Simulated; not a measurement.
# Relaxing titanium (omega (AlB2-type))

Computed with an electronic-structure code, DFT, LDA (PW92), plane waves (420 eV) with PAW, scalar-relativistic. (PAW data from PBE, frozen cores regenerated.)

k-point mesh 8×8×11, Fermi-Dirac smearing 0.1 eV, no spin polarisation. Cell and atoms relax.

Starting structure:

```
Ti
1.0
     4.63830    0.00000    0.00000
    -2.31915    4.01689    0.00000
     0.00000    0.00000    2.84328
Ti
3
Direct
  0.00000 0.00000 0.00000
  0.33333 0.66667 0.50000
  0.66667 0.33333 0.50000
```

What cell does the relaxation end in?

P6/mmm with a = 4.454 Å, c = 2.770 Å (c/a = 0.622); 15.86 Å³ per atom against 17.66 at the start (-10.2 %).

How much energy does the relaxation gain?

69.6 meV per atom.

Path of the relaxation (the plane waves are chosen anew near the end, which can shift the energy a little):

```json
{"step": "0", "E − E(final) (meV/atom)": "69.62", "V (Å³/atom)": "17.658", "P (GPa)": "-11.24", "max force (eV/Å)": "0.000"}
{"step": "1", "E − E(final) (meV/atom)": "13.39", "V (Å³/atom)": "15.176", "P (GPa)": "6.13", "max force (eV/Å)": "0.000"}
{"step": "2", "E − E(final) (meV/atom)": "0.13", "V (Å³/atom)": "15.960", "P (GPa)": "-0.78", "max force (eV/Å)": "0.000"}
{"step": "3", "E − E(final) (meV/atom)": "-0.20", "V (Å³/atom)": "15.868", "P (GPa)": "-0.06", "max force (eV/Å)": "0.000"}
{"step": "4", "E − E(final) (meV/atom)": "-0.21", "V (Å³/atom)": "15.860", "P (GPa)": "0.00", "max force (eV/Å)": "0.000"}
{"step": "5", "E − E(final) (meV/atom)": "0.00", "V (Å³/atom)": "15.860", "P (GPa)": "-0.03", "max force (eV/Å)": "0.000"}
```

Timing: the run behind this (3 atoms in its input) took 12 s of wall time on 2 threads (processor not recorded). The program was a development build.
